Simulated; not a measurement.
Method: DFT PBE, scalar-relativistic, plane waves, PAW. All cells share a 420 eV cutoff and Γ-centred k meshes spaced at most about 0.3 Å⁻¹ (about 0.25 or finer for metals, 2π included). No spin polarisation.

Each guess is relaxed in cell and atoms at zero pressure, on a coarse mesh first where it starts far from rest and then on a converged one. The steps can't lower the symmetry of the start, but it can rise. Energies are static (0 K, no zero-point motion).

Two unrelaxed guesses for LiAl₅B:

Guess 1.

```yaml
crystal:
  lattice:
    - [3.17316, 1.83202, 3.39426]
    - [-3.17316, 1.83202, 3.39426]
    - [0.00000, -3.66405, 3.39426]
  atoms:
    - { symbol: Li, position: [0.50000, 0.50000, 0.50000] }
    - { symbol: Al, position: [0.84826, 0.84826, 0.84826] }
    - { symbol: Al, position: [0.15174, 0.15174, 0.15174] }
    - { symbol: Al, position: [0.50000, 0.50000, 0.00000] }
    - { symbol: Al, position: [0.00000, 0.50000, 0.50000] }
    - { symbol: Al, position: [0.50000, 0.00000, 0.50000] }
    - { symbol: B, position: [0.00000, 0.00000, 0.00000] }
```

Guess 2.

```yaml
crystal:
  lattice:
    - [3.79544, 0.00000, 0.00000]
    - [0.00000, 3.79544, 0.00000]
    - [0.00000, 0.00000, 6.13473]
  atoms:
    - { symbol: Li, position: [0.00000, 0.00000, 0.00000] }
    - { symbol: Al, position: [0.00000, 0.50000, 0.30993] }
    - { symbol: Al, position: [0.00000, 0.50000, 0.69007] }
    - { symbol: Al, position: [0.50000, 0.00000, 0.30993] }
    - { symbol: Al, position: [0.50000, 0.00000, 0.69007] }
    - { symbol: Al, position: [0.50000, 0.50000, 0.00000] }
    - { symbol: B, position: [0.00000, 0.00000, 0.50000] }
```

Question: Do they relax into the same structure? If not, which is lower?

Answer: No. Guess 2 ends lower, by 107 meV/atom. Guess 1: R-3m at 16.9 Å³/atom → R-3m at 15.3 Å³/atom; Guess 2: P4/mmm at 12.6 Å³/atom → P4/mmm at 14.9 Å³/atom. Counting Al or Li atoms around B (for each partner element, those within 1.25 times its shortest distance or 1.15 times the sum of covalent radii, where it is the nearest in units of that sum or under 1.3; a plus sign parts groups by distance over the sum of covalent radii), the end of guess 1 has B 2+6 and the end of guess 2 has B 8. End of guess 1. Conventional cell: a = 5.121 Å, c = 14.172 Å. Li has 6 Al at 2.79 Å and 6 Al at 2.97 Å; Al on a site of symmetry 3m has 1 B at 2.13 Å, 3 Li at 2.97 Å, 6 Al at 2.98–2.99 Å and 6 Al at 3.33 Å; around B lie 2 Al at 2.13 Å and 6 Al at 2.56 Å; 1 more site not described. End of guess 2. Conventional cell: a = 3.862 Å, c = 6.992 Å. Around Li lie 12 Al at 2.73–2.83 Å; Al on a site of symmetry 4/mmm has 4 Li at 2.73 Å and 8 Al at 2.83 Å; around B lie 8 Al at 2.40 Å; 1 more site not described.

Ends held by symmetry can be saddle points. Even the lowest of the cells shown lies +0.13 eV/atom against the elements. Some types were kept out of the candidates beforehand, so the set may lack a known form.
